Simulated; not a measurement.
## YTe, relaxed from a PbO-type start to space group Pm-3m (read at 0.02 Å)

Method: PBE, scalar-relativistic; no spin polarisation; PAW, 420 eV, 6×6×10 k-mesh, Gaussian smearing of 0.05 eV. The datasets are the program's generated set soft_2.

```
CELL_PARAMETERS angstrom
5.35147 0.00000 0.00000
0.00000 5.35147 0.00000
0.00000 0.00000 3.78388
ATOMIC_POSITIONS crystal
Y 0.50000 0.00000 0.50000
Y 0.00000 0.50000 0.50000
Te 0.00000 0.00000 0.00000
Te 0.50000 0.50000 0.00000
```

This is a trial structure; measured cells of the compound in the Crystallography Open Database are in space group Fm-3m (rock salt).

Question: Which orbitals carry the states at the Fermi level, and how many states are there?

Answer: Within 0.1 eV of it: Y 4d 91 % (shares among the projected shells; no valence p shell of Y is among them). The density of states at the Fermi level is about 5.1 states/eV per cell, averaged over 0.3 eV.

Density of states (tetrahedra, averaged over 0.4 eV; states/eV per cell of 4 atoms; energy in eV from the Fermi level; projections on Löwdin-orthogonalised atomic orbitals, summed over sites):

```tsv
E	total	Y 4d	Te 5p	Y 5s	Te 5s	Y 4p
-6.05	0.2	0.0	0.1	0.1	0.0	0.0
-5.65	0.9	0.1	0.6	0.2	0.0	0.0
-5.25	1.6	0.2	1.1	0.2	0.0	0.0
-4.85	4.3	0.8	3.0	0.4	0.0	0.0
-4.45	3.7	0.7	2.7	0.2	0.1	0.0
-4.05	2.7	0.5	2.0	0.1	0.1	0.0
-3.65	2.5	0.5	1.8	0.1	0.1	0.0
-3.25	2.1	0.4	1.5	0.1	0.0	0.0
-2.85	2.3	0.5	1.7	0.1	0.1	0.0
-2.45	2.4	0.5	1.7	0.1	0.1	0.0
-2.05	3.6	0.8	2.6	0.1	0.0	0.0
-1.65	2.6	0.6	2.0	0.0	0.0	0.0
-1.25	0.8	0.2	0.5	0.0	0.0	0.0
-0.85	0.6	0.3	0.2	0.1	0.0	0.0
-0.45	1.6	1.2	0.2	0.1	0.0	0.0
-0.05	4.6	4.0	0.2	0.2	0.0	0.0
0.35	2.5	2.1	0.1	0.2	0.0	0.0
0.75	1.3	0.9	0.1	0.2	0.0	0.0
1.15	2.5	1.9	0.1	0.2	0.0	0.0
1.55	7.1	5.5	0.3	0.2	0.2	0.0
1.95	4.2	3.0	0.1	0.2	0.3	0.0
2.35	4.6	3.4	0.2	0.3	0.5	0.0
2.75	3.2	2.5	0.3	0.1	0.1	0.0
3.15	3.6	2.6	0.6	0.1	0.1	0.0
3.55	4.7	3.3	0.9	0.2	0.1	0.0
3.95	4.9	3.4	1.0	0.3	0.1	0.0
4.35	3.8	2.4	0.7	0.3	0.0	0.0
4.75	5.1	1.9	0.9	1.6	0.1	0.0
5.15	5.9	1.8	1.2	1.8	0.1	0.0
5.55	1.5	0.3	0.3	0.2	0.0	0.0
5.95	1.9	0.3	0.2	0.1	0.0	0.0
```

A formal count (Y³⁺, Te²⁻) leaves 1 electron a formula unit beyond the anions' closed shells. It goes into the bands above the anion p states, which fits the metal found.

Spin–orbit coupling, which matters for such heavy elements, is left out.

The PBE single point behind this (4 atoms in its input) took 28 s on 2 threads of Arm Neoverse V2, with a peak memory of 0.6 GiB. The command was `dft run input.yaml --threads 2 --pin off --max-ram 2662MiB --backend cpu --events-out ev --progress --plain --runs-dir out`. The host was shared with other jobs. The program was a development build.
